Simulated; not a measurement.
This Ta₃TiN₄ structure is the end of a relaxation. The cell was found from a structure generator's guess, not taken from experiment.

Computed with DFT PBE, scalar-relativistic, plane waves, PAW. Cutoff 420 eV, Γ-centred mesh, Gaussian smearing, no spin polarisation.

```xyz
8
Lattice="5.8745 0.0000 0.0000 -2.9372 5.0874 0.0000 0.0000 0.0000 2.8551" Properties=species:S:1:pos:R:3 pbc="T T T"
Ti    2.9372    1.6958    1.4276
Ta    0.0000    1.7111    1.4276
Ta   -1.4554    4.2319    1.4276
Ta    1.4554    4.2319    1.4276
N     0.0000    0.0000    0.0000
N     4.4017    2.5413    0.0000
N     2.9372    0.0048    0.0000
N     1.4728    2.5413    0.0000
```

Formation energies are uncorrected and refer to the elements' standard structures at the same level (N₂ as a molecule).

**Question.** Find its symmetry and describe it.

**Answer.** P-6m2 (No. 187), with Ti and Ta ordered on tungsten carbide sites. Conventional cell: a = 5.874 Å, c = 2.855 Å. Ti has 6 N at 2.21 Å, 2 Ti at 2.86 Å and 6 Ta at 2.94 Å; around Ta lie 6 N at 2.21–2.23 Å, 6 Ta at 2.86–2.96 Å and 2 Ti at 2.94 Å; N on a site of symmetry -6m2 is surrounded by 6 Ta at 2.23 Å; N on a site of symmetry mm2 has 4 Ta at 2.21 Å and 2 Ti at 2.21 Å.

**Question.** How far does it lie from the elements in energy?

**Answer.** −1.18 eV/atom. It lies below the elements, which doesn't yet make it stable against other compounds or structures.

**Question.** Is it a metal?

**Answer.** Yes, bands cross the Fermi level on the 6×6×14 mesh.

The last run used a 6×6×14 mesh (in the run's order of axes) for its 8-atom cell and Gaussian smearing of 0.10 eV. These runs have no spin–orbit coupling, which can matter for Ta. A structure relaxed within its symmetry needn't be a true minimum.

Wall-clock times with 8 atoms in the input, where recorded: PBE single point, 53 s; PBE cell relaxation (2 runs), 3.3 to 5.9 min each. They ran on one thread of Intel Xeon at 2.5 GHz (Skylake/Cascade Lake). Launch command: `dft run input.yaml --threads 1 --pin off --max-ram 2560MiB --backend cpu --events-out ev --progress --plain --runs-dir out`. Each time covers all that its run computed. The hosts were shared with other jobs. The program was a development build.
